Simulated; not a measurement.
# YbP: convergence with LAPW's basis error target

One table from this session's results is given with a row withheld; the runs are named, their logs left out.

Computed with an electronic-structure code (DFT, PBE, all-electron LAPW, scalar-relativistic, unless a step's input says otherwise).

1 further run of the same task is left out (set aside as unsound or not needed).

## The starting structure

It takes space group Fm-3m (No. 225, cubic). Conventional cell: a = 5.612 Å, b = 5.612 Å, c = 5.612 Å, α = 90.00°, β = 90.00°, γ = 90.00°. Yb (site symmetry m-3m) is surrounded by 6 P at 2.81 Å. P (site symmetry m-3m) is surrounded by 6 Yb at 2.81 Å.

Coordinates:

```xyz
2
Lattice="0.0000 2.8062 2.8062 2.8062 0.0000 2.8062 2.8062 2.8062 0.0000" Properties=species:S:1:pos:R:3 pbc="T T T"
Yb    0.0000    0.0000    0.0000
P     2.8062    2.8062    2.8062
```

The structure (rocksalt type) was typed from a prototype and relaxed by PAW; whether it is the ground state wasn't tested.

Atoms are numbered in the order of the input: Yb1, P2.

Set-up of the first run:

Contents of input.yaml:

```yaml
crystal:
  lattice:
    - [0.0, 2.8062431983, 2.8062431983]
    - [2.8062431983, 0.0, 2.8062431983]
    - [2.8062431983, 2.8062431983, 0.0]
  atoms:
    - { symbol: Yb, position: [0.0, 0.0, 0.0] }
    - { symbol: P, position: [0.5, 0.5, 0.5] }
kpoints:
  mp_grid: { grid: [11, 11, 11] }
scf:
  occupations: { method: fermi_dirac, width: 0.03 }
hamiltonian:
  xc: pbe
  pseudopotentials: { kind: all_electron, lapw: { basis_error: 0.03 } }
output:
  forces: true
  stress: true
  eigenvalues: true
```

Among the steps run: With basis error target 0.03 eV/atom; With basis error target 0.01 eV/atom; With basis error target 0.003 eV/atom; With basis error target 0.0001 eV/atom.

One of the session's tables, all rows but one given; the rest of the session is left out.

It belongs to the step «The sweep in one table». 

```
basis error target (eV/atom)  pressure (GPa)
                        0.03            0.09
                        0.01               ?
                       0.003            0.05
                      0.0001            0.05
```

Q: Estimate the row for basis error target (eV/atom) = 0.01 from the others.

Worked estimate for «pressure (GPa)». A straight line through the neighbours (0.03, 0.09) and (0.003, 0.05) gives 0.09 + (0.05 − 0.09) × (0.01 − 0.03) / (0.003 − 0.03) = 0.06; a parabola fitted to 3 rows on both sides gives 0.05.

**Answer.** pressure (GPa): 0.06. In «pressure (GPa)» the line misses by 0.00 and the parabola by -0.01.

Energies are those extrapolated to zero smearing.

Cost: 4 timed runs behind this (inputs of 2 atoms) took 8.4 to 27 s of wall time each, on one thread (processor not recorded). The program was a development build.
